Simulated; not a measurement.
Theory: DFT PBE, scalar-relativistic, plane waves, PAW. All cells share a 420 eV cutoff and Γ-centred k meshes spaced about 0.3 Å⁻¹ or finer (0.25 for metals, 2π included). No spin polarisation.

All energies are static (0 K, no zero-point motion).

Two forms of Ca₂GeN₂ were relaxed alike.

A.

```cif
data_structure
_symmetry_space_group_name_H-M 'I4/mmm'
_symmetry_Int_Tables_number 139
_cell_length_a 3.5589
_cell_length_b 3.5589
_cell_length_c 12.5029
_cell_angle_alpha 90.000
_cell_angle_beta 90.000
_cell_angle_gamma 90.000
_cell_volume 158.36
loop_
_atom_site_label
_atom_site_type_symbol
_atom_site_symmetry_multiplicity
_atom_site_Wyckoff_symbol
_atom_site_fract_x
_atom_site_fract_y
_atom_site_fract_z
_atom_site_occupancy
Ca1 Ca 4 e 0.50000 0.50000 0.15667 1
Ge1 Ge 2 a 0.00000 0.00000 0.00000 1
N1 N 4 e 0.50000 0.50000 0.35062 1
```

B.

```cif
data_structure
_symmetry_space_group_name_H-M 'Imm2'
_symmetry_Int_Tables_number 44
_cell_length_a 3.5649
_cell_length_b 12.2372
_cell_length_c 3.7381
_cell_angle_alpha 90.000
_cell_angle_beta 90.000
_cell_angle_gamma 90.000
_cell_volume 163.07
loop_
_atom_site_label
_atom_site_type_symbol
_atom_site_symmetry_multiplicity
_atom_site_Wyckoff_symbol
_atom_site_fract_x
_atom_site_fract_y
_atom_site_fract_z
_atom_site_occupancy
Ca1 Ca 4 d 0.00000 0.34109 0.02321 1
Ge1 Ge 2 a 0.00000 0.00000 0.11560 1
N1 N 4 d 0.50000 0.35436 0.46899 1
```

Problem. Which is lower in energy, and by how much?

Solution. B is lower, by 30 meV/atom. A has space group I4/mmm (No. 139), 15.8 Å³/atom and no gap on its mesh; B has space group Imm2 (No. 44), 16.3 Å³/atom and a gap of 0.09 eV. Counting N atoms around Ca and Ge (those within 1.25 times the shortest such distance or 1.15 times the sum of covalent radii, 1.27 where that leaves under three; a plus sign parts nearer from farther groups), A has Ca 5, Ge 2 and B has Ca 3+2, Ge 2. Both come from trial cells of a structure search. The part of the Crystallography Open Database at hand lists Ca2GeN2 in space group No. 135, which no cell shown has.

Kohn–Sham gaps at this level usually fall short of measured ones. The zero gap of I4/mmm may come from the functional, which often closes small gaps, or the cell may be a true semimetal. Small gaps are read on the mesh alone, and bands can cross between its points. With atoms moved at random, B (by 8 meV/atom) fell into a lower structure. A had no clear such test and can be a saddle point.

Wall time of the runs, where recorded: PBE cell relaxation (2 runs, 5 atoms), 2.3 to 11 min each on one thread; PBE phonon run, 15 min on 3 threads. They ran on Arm Neoverse V2. Launch command of the longest: `dft run input.yaml --threads 3 --pin off --max-ram 7680MiB --backend cpu --events-out ev --progress --plain --runs-dir out`. Each time covers all that its run computed. The hosts were shared, and the program was a development build.
